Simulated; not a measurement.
input.yaml

```yaml
crystal:
  lattice:
    - [4.4184327111, 0.0, 0.0]
    - [-2.2092163556, 3.8264749727, 0.0]
    - [0.0, 0.0, 2.3886376349]
  atoms:
    - { symbol: Cr, position: [0.0, 1.0, 0.0], spin: 0.0 }
    - { symbol: Cr, position: [0.3333333333, 0.6666666667, 0.5], spin: 0.063 }
    - { symbol: Cr, position: [0.6666666667, 0.3333333333, 0.5], spin: 0.063 }
hamiltonian:
  xc: revpbe
  pseudopotentials:
    kind: paw
    paw:
      Cr: "pseudopotentials/Cr.paw"
basis:
  ecutwfc: 420
  fft_grid_basis: typed
kpoints:
  mp_grid: { grid: [10, 10, 15], shift: [0, 0, 0] }
magnetization:
  spin_polarized: true
scf:
  occupations: { method: fermi_dirac, width: 0.05 }
  lower_state_search: "off"
output:
  stress: true
```

and its output:

```
Engine: dft, aarch64-unknown-linux-gnu
Pseudopotentials: kind: paw
Pseudopotential: Cr, paw, valence charge 14, recommended cutoff 420 eV (normal) 
Functional definition: revPBE
  parameter kappa = 1.245
  parameter beta = 0.06672455060314922
  exchange = pbe_x(kappa = kappa, mu = beta*pi^2/3)
  correlation = pbe_c(beta = beta)
Crystal: 3 atoms, lattice volume = 40.385 Å³
Basis set: ecut = 420 eV, 769 PW (Γ)
Bands: 26, of which v1, the nominal top of the filled ones, is band 21 counted from 1 (20 counted from 0)
Symmetry: 24 space group operations
Space group: P6/mmm (ITA 191), of the structure as read, at distance tolerance 3.4e-5 Å
Magnetic group: BNS 191.233 (UNI 1463), of the structure as read, at distance tolerance 3.4e-5 Å
k-points: 112 of 1500
Non-local potential: Cr, projectors of the file, l = 0: 3, l = 1: 2, l = 2: 3, l = 3: 1
PAW form: soft (Blöchl's): semilocal exchange-correlation on the pseudo side does not see the compensation charge
PAW frozen core: Cr, regenerated for the run's functional, and the local potential with it (the file was generated under x = pbe(κ = 0.804, μ = 0.2195149727645171), c = pbe(β = 0.06672455060314922))
PAW one-centre angular grid: Cr, 590 points (default); XC on 64 Gauss nodes
Initial density: superposition of atomic densities (chi_scale 0.1, normalization cell)
Starting moments: Σ|m| = 0.126 μB on 2 of 3 sites
Initial wavefunctions: pseudopotential atomic-orbital guess
Functional: x = revpbe(κ = 1.245, μ = 0.2195149727645171), c = pbe(β = 0.06672455060314922)
SCF iter   1: F=—  HF=-10146.259461 eV  |F-HF|=—  |Δ(HF+E_count)|=         —  Δρ=1.14e-1 (↑1.14e-1 ↓1.12e-1)  dr2=1.80e1  dr2_m=6.72e-4  M=0.118 μB ∫|m|=0.119 μB  β_m=0.30  ethr=3.10e-3  ⟨swp⟩=3.1  Hψ=18393  notcnv=0
SCF iter   2: F=—  HF=-10142.679470 eV  |F-HF|=—  |Δ(HF+E_count)|=    3.58e0  Δρ=5.58e-2 (↑5.58e-2 ↓5.52e-2)  dr2=4.68e0  dr2_m=2.05e-4  M=0.120 μB ∫|m|=0.123 μB  β_m=0.30  ethr=3.10e-3  ⟨swp⟩=2.1  Hψ=12833  notcnv=0
SCF iter   3: F=—  HF=-10141.663849 eV  |F-HF|=—  |Δ(HF+E_count)|=    1.02e0  Δρ=3.22e-2 (↑3.14e-2 ↓3.22e-2)  dr2=2.07e0  dr2_m=2.54e-4  M=0.097 μB ∫|m|=0.105 μB  β_m=0.30  ethr=3.10e-3  ⟨swp⟩=2.8  Hψ=12106  notcnv=0
SCF iter   4: F=—  HF=-10141.674490 eV  |F-HF|=—  |Δ(HF+E_count)|=   1.06e-2  Δρ=3.73e-2 (↑3.72e-2 ↓3.73e-2)  dr2=3.03e0  dr2_m=9.16e-5  M=0.123 μB ∫|m|=0.127 μB  β_m=1.00  ethr=3.10e-3  ⟨swp⟩=2.1  Hψ=8618  notcnv=0
SCF iter   5: F=—  HF=-10141.511216 eV  |F-HF|=—  |Δ(HF+E_count)|=   1.63e-1  Δρ=7.97e-3 (↑7.97e-3 ↓7.73e-3)  dr2=1.14e-1  dr2_m=2.21e-5  M=0.123 μB ∫|m|=0.132 μB  β_m=1.00  ethr=3.10e-3  ⟨swp⟩=3.0  Hψ=9445  notcnv=0
SCF iter   6: F=—  HF=-10141.497976 eV  |F-HF|=—  |Δ(HF+E_count)|=   1.32e-2  Δρ=1.44e-3 (↑1.44e-3 ↓1.22e-3)  dr2=2.19e-3  dr2_m=4.02e-5  M=0.130 μB ∫|m|=0.141 μB  β_m=1.00  ethr=2.71e-4  ⟨swp⟩=2.5  Hψ=9649  notcnv=0
...
SCF iter  47: F=—  HF=-10141.508571 eV  |F-HF|=—  |Δ(HF+E_count)|=   1.70e-4  Δρ=4.52e-4 (↑3.34e-4 ↓4.52e-4)  dr2=6.83e-5  dr2_m=4.28e-5  M=0.435 μB ∫|m|=0.836 μB  β_m=0.43  ethr=1.35e-10  ⟨swp⟩=4.9  Hψ=18087  notcnv=0
SCF iter  48: F=—  HF=-10141.508642 eV  |F-HF|=—  |Δ(HF+E_count)|=   7.02e-5  Δρ=3.12e-4 (↑1.39e-4 ↓3.12e-4)  dr2=2.42e-5  dr2_m=1.71e-5  M=0.414 μB ∫|m|=0.873 μB  β_m=0.96  ethr=1.35e-10  ⟨swp⟩=4.5  Hψ=17442  notcnv=0
SCF iter  49: F=—  HF=-10141.508697 eV  |F-HF|=—  |Δ(HF+E_count)|=   5.58e-5  Δρ=3.65e-4 (↑1.93e-4 ↓3.65e-4)  dr2=8.29e-5  dr2_m=2.10e-5  M=0.401 μB ∫|m|=0.920 μB  β_m=0.98  ethr=1.35e-10  ⟨swp⟩=4.3  Hψ=15511  notcnv=0
SCF iter  50: F=—  HF=-10141.509238 eV  |F-HF|=—  |Δ(HF+E_count)|=   5.41e-4  Δρ=2.31e-3 (↑2.31e-3 ↓2.28e-3)  dr2=1.34e-2  dr2_m=7.25e-6  M=0.418 μB ∫|m|=0.925 μB  β_m=0.55  ethr=1.35e-10  ⟨swp⟩=4.7  Hψ=18511  notcnv=0  recentre
SCF iter  51: F=—  HF=-10141.508716 eV  |F-HF|=—  |Δ(HF+E_count)|=   5.22e-4  Δρ=3.94e-4 (↑1.44e-4 ↓3.94e-4)  dr2=1.67e-4  dr2_m=8.64e-6  M=0.421 μB ∫|m|=0.932 μB  β_m=0.13  ethr=1.35e-10  ⟨swp⟩=4.7  Hψ=18086  notcnv=0
SCF iter  52: F=—  HF=-10141.508718 eV  |F-HF|=—  |Δ(HF+E_count)|=   2.54e-6  Δρ=1.02e-4 (↑1.02e-4 ↓1.02e-4)  dr2=1.54e-7  dr2_m=3.77e-6  M=0.423 μB ∫|m|=0.952 μB  β_m=0.69  ethr=1.35e-10  ⟨swp⟩=3.3  Hψ=13419  notcnv=0
SCF iter  53: F=—  HF=-10141.508722 eV  |F-HF|=—  |Δ(HF+E_count)|=   3.73e-6  Δρ=5.34e-5 (↑5.34e-5 ↓4.82e-5)  dr2=4.30e-7  dr2_m=8.53e-7  M=0.419 μB ∫|m|=0.983 μB  β_m=0.84  ethr=1.35e-10  ⟨swp⟩=3.7  Hψ=13705  notcnv=0
SCF iter  54: F=—  HF=-10141.508725 eV  |F-HF|=—  |Δ(HF+E_count)|=   3.01e-6  Δρ=2.72e-5 (↑2.72e-5 ↓2.29e-5)  dr2=4.60e-7  dr2_m=7.83e-8  M=0.423 μB ∫|m|=0.966 μB  β_m=0.69  ethr=1.35e-10  ⟨swp⟩=3.2  Hψ=13172  notcnv=0
iter 55 did not close the SCF: its close was put off for a magnetic moment that had not settled (scf_convergence_deferred on its scf_iter line)
SCF iter  55: F=-10141.508725 eV  HF=-10141.508725 eV  |F-HF|=1.00e-8  |Δ(HF+E_count)|=   5.11e-8  Δρ=1.16e-5 (↑1.16e-5 ↓5.25e-6)  dr2=2.60e-8  dr2_m=2.26e-8  M=0.422 μB ∫|m|=0.966 μB  β_m=0.67  ethr=1.35e-10  ⟨swp⟩=1.9  Hψ=18550  notcnv=0
iter 56 did not close the SCF: its close was put off for a magnetic moment that had not settled (scf_convergence_deferred on its scf_iter line)
SCF iter  56: F=-10141.508725 eV  HF=-10141.508725 eV  |F-HF|=3.58e-9  |Δ(HF+E_count)|=   5.40e-8  Δρ=3.75e-6 (↑3.75e-6 ↓2.92e-6)  dr2=6.62e-10  dr2_m=3.99e-9  M=0.422 μB ∫|m|=0.968 μB  β_m=0.83  ethr=6.20e-11  ⟨swp⟩=1.5  Hψ=17834  notcnv=0
SCF iter  57: F=-10141.508725 eV  HF=-10141.508725 eV  |F-HF|=8.24e-10  |Δ(HF+E_count)|=   1.51e-8  Δρ=1.49e-6 (↑1.41e-6 ↓1.49e-6)  dr2=1.23e-9  dr2_m=3.68e-10  M=0.422 μB ∫|m|=0.968 μB  ethr=1.58e-12  ⟨swp⟩=1.0  Hψ=19435  notcnv=0
SCF 1 converged in 57 iterations: F = -10141.508725 eV  dr2 = 1.23e-9
SCF converged after 57 iterations
Magnetization: 0.4219 μB (21.2109 up, 20.7891 down)
Absolute magnetization: 0.9683 μB (∫|ρ↑−ρ↓|, with the PAW one-centre terms)
Spin contamination: 0.1049 ħ² per cell (⟨S²⟩ above its minimum at these occupations)
Per-site moments (μB) at R_I (Å): [(-0.22680581056959484, 0.9853130243962499), (0.3098943603795176, 0.9853130243962499), (0.3098943603795177, 0.9853130243962499)]
Free energy (F): -10141.508725 eV
Harris-Foulkes:  -10141.508725 eV  (|F-HF|=8.24e-10)
Internal energy: -10141.464756 eV  (E = F + TS)
E sigma→0 (E₀):  -10141.486740 eV
Entropy (-TS):   -0.043969 eV (-14.656 meV/atom)
Fermi energy:    16.256047 eV
--- Per-component energies (eV) ---
  E_band       = -557.142076
  E_kinetic    = 1021.246458
  E_local      = -3958.935095  (includes V_loc(G=0)·N_el)
  E_nonlocal   = 233.600081
  E_hartree    = 1696.746400
  E_xc         = -416.641776
  E_vxc        = -530.586975  (∫ρ·V_xc dr)
  E_paw        = -3593.559163  (= ΣΔE_a)
  E_vpaw       = -715.962946  (= ΣTr[D̂ρ^β])
  E_aug_tail   = 0.001036  (compensation charges beyond the density's cutoff)
  E_ewald      = -5123.813423
  E_core_change = -0.109273  (= ΣΔE_core)
  E_smearing   = -0.043969  (= −TS)
  E_closure    = 0.000000  (closes the sum)
  Σ components = -10141.508725   (vs F -10141.508725, Δ=0.00e0)
--- Stress (GPa, compression-positive) ---
      -19.331239      -0.000000       0.000000
       -0.000000     -19.331239       0.000000
        0.000000       0.000000     -20.420562
  P = ⅓ Tr σ = -19.6943 GPa (-196.943 kbar)
```

Time and hardware: the revPBE equation of state behind this (3 atoms in its input) took 46 s of wall time on 2 threads (processor not recorded). The program was a development build.
